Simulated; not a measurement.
Eigenvalues along a path: LaAg

```
CELL_PARAMETERS angstrom
3.82880 0.00000 0.00000
0.00000 3.82880 0.00000
0.00000 0.00000 3.83714
ATOMIC_POSITIONS crystal
La 0.50000 0.50000 0.50000
Ag 0.00000 0.00000 0.00000
```

The cell comes from a relaxation on PAW files under the same functional, begun from a database entry that needn't be the ground state.

Computed with an electronic-structure code; functional PBE, non-relativistic. Settings: a Γ-centred 11×11×11 k mesh, Fermi–Dirac smearing of 0.05 eV, no spin polarisation. Methods: LAPW: all electrons, basis error target 0.5 meV/atom.

This run: no relativity.

Path points, in fractions of the reciprocal vectors: Γ (0.000, 0.000, 0.000), X (0.000, 0.500, 0.000), M (0.500, 0.500, 0.000), Z (0.000, 0.000, 0.500), R (0.000, 0.500, 0.500), A (0.500, 0.500, 0.500). Levels in eV from the Fermi level; bands 15 to 32, counted from the lowest band of the run. The gap is zero, the pressure 2.74 GPa.

```
# k(1/Å) point b15 b16 b17 b18 b19 b20 b21 b22 b23 b24 b25 b26 b27 b28 b29 b30 b31 b32
0.000 Γ -15.26 -15.26 -15.26 -5.47 -5.47 -4.94 -4.94 -4.94 -4.28 0.16 0.17 0.45 0.45 0.45 0.48 0.49 0.49 0.65
0.205 - -15.38 -15.25 -15.25 -5.45 -5.38 -4.94 -4.94 -4.94 -4.04 0.15 0.27 0.45 0.47 0.47 0.48 0.50 0.50 0.65
0.410 - -15.67 -15.23 -15.23 -5.38 -5.18 -4.95 -4.94 -4.92 -3.39 0.09 0.31 0.44 0.45 0.50 0.51 0.54 0.54 0.66
0.615 - -15.94 -15.21 -15.21 -5.32 -4.97 -4.94 -4.94 -4.91 -2.50 -0.34 0.03 0.43 0.52 0.54 0.54 0.63 0.63 0.67
0.821 X -16.05 -15.20 -15.20 -5.29 -4.94 -4.94 -4.90 -4.88 -1.62 -1.21 0.00 0.42 0.54 0.55 0.55 0.68 0.71 0.71
1.026 - -16.03 -15.31 -15.19 -5.26 -5.01 -4.98 -4.94 -4.87 -1.47 -1.29 0.17 0.38 0.51 0.57 0.57 0.62 0.71 0.78
1.231 - -15.98 -15.56 -15.16 -5.25 -5.15 -5.06 -5.05 -4.79 -1.92 -0.56 0.30 0.40 0.50 0.53 0.61 0.61 0.71 1.22
1.436 - -15.92 -15.80 -15.13 -5.30 -5.28 -5.15 -5.14 -4.67 -2.24 0.05 0.22 0.49 0.49 0.50 0.66 0.71 0.77 1.93
1.641 M -15.90 -15.90 -15.11 -5.33 -5.32 -5.18 -5.18 -4.62 -2.34 0.19 0.19 0.47 0.50 0.50 0.68 0.71 1.00 2.18
1.931 - -15.84 -15.81 -15.14 -5.28 -5.23 -5.15 -5.08 -4.73 -2.21 -0.08 0.26 0.48 0.49 0.50 0.64 0.68 0.70 1.85
2.221 - -15.64 -15.59 -15.20 -5.27 -5.07 -5.06 -5.02 -4.92 -2.67 -0.04 0.36 0.37 0.45 0.54 0.56 0.56 0.68 1.11
2.511 - -15.38 -15.36 -15.24 -5.39 -5.33 -4.98 -4.96 -4.91 -3.79 0.21 0.29 0.41 0.45 0.48 0.48 0.51 0.58 0.65
2.801 Γ -15.26 -15.26 -15.26 -5.47 -5.47 -4.94 -4.94 -4.94 -4.28 0.16 0.17 0.45 0.45 0.45 0.48 0.49 0.49 0.65
3.006 - -15.39 -15.25 -15.25 -5.44 -5.38 -4.94 -4.94 -4.93 -4.04 0.14 0.27 0.45 0.47 0.47 0.47 0.50 0.50 0.65
3.211 - -15.67 -15.23 -15.23 -5.38 -5.18 -4.94 -4.94 -4.92 -3.40 0.08 0.30 0.44 0.45 0.50 0.50 0.54 0.54 0.66
3.415 - -15.94 -15.21 -15.21 -5.32 -4.97 -4.94 -4.94 -4.90 -2.50 -0.35 0.02 0.43 0.52 0.54 0.54 0.63 0.63 0.67
3.620 Z -16.05 -15.20 -15.20 -5.29 -4.94 -4.94 -4.90 -4.89 -1.62 -1.23 0.00 0.42 0.54 0.55 0.55 0.68 0.71 0.71
3.825 - -16.02 -15.31 -15.19 -5.26 -5.01 -4.98 -4.94 -4.87 -1.48 -1.30 0.16 0.38 0.51 0.57 0.57 0.62 0.71 0.77
4.030 - -15.97 -15.56 -15.15 -5.25 -5.15 -5.06 -5.04 -4.80 -1.93 -0.56 0.30 0.40 0.50 0.54 0.60 0.61 0.71 1.21
4.236 - -15.92 -15.81 -15.12 -5.30 -5.27 -5.14 -5.14 -4.67 -2.25 0.04 0.23 0.48 0.49 0.50 0.66 0.71 0.76 1.92
4.441 R -15.90 -15.89 -15.11 -5.33 -5.32 -5.18 -5.18 -4.62 -2.35 0.19 0.19 0.47 0.50 0.50 0.68 0.71 0.98 2.17
4.646 - -15.89 -15.88 -15.22 -5.25 -5.23 -5.16 -5.16 -4.62 -2.29 0.07 0.07 0.45 0.50 0.50 0.58 0.67 1.25 1.25
4.851 - -15.86 -15.86 -15.48 -5.12 -5.09 -5.09 -4.98 -4.61 -2.10 -0.55 -0.55 0.34 0.49 0.49 0.51 0.66 0.73 0.74
5.056 - -15.84 -15.83 -15.73 -5.01 -5.01 -5.01 -4.72 -4.61 -1.77 -1.26 -1.25 0.09 0.49 0.49 0.49 0.65 0.65 0.66
5.261 A -15.83 -15.83 -15.82 -4.97 -4.97 -4.97 -4.61 -4.60 -1.53 -1.53 -1.53 -0.13 0.49 0.49 0.49 0.64 0.64 0.64
5.551 - -15.84 -15.74 -15.74 -5.10 -5.04 -4.97 -4.76 -4.66 -1.81 -1.14 -1.04 0.23 0.48 0.49 0.50 0.63 0.66 0.69
5.841 - -15.91 -15.53 -15.52 -5.21 -5.10 -5.03 -4.97 -4.76 -1.92 -0.40 -0.30 0.43 0.44 0.51 0.55 0.62 0.75 0.80
6.131 - -16.00 -15.30 -15.30 -5.22 -5.09 -4.99 -4.96 -4.85 -1.60 -1.03 0.26 0.31 0.48 0.54 0.60 0.63 0.70 0.94
6.422 Z -16.05 -15.20 -15.20 -5.29 -4.94 -4.94 -4.90 -4.89 -1.62 -1.23 0.00 0.42 0.54 0.55 0.55 0.68 0.71 0.71
```

Cost: the run behind this (2 atoms in its input) took 55 s of wall time on one thread of Arm Neoverse V2, with a peak memory of 0.56 GiB. The command was `dft run input.yaml --threads 1 --pin off --max-ram 2048MiB --backend cpu --events-out ev --progress --plain --runs-dir out`. The host was shared, and the program was a development build.
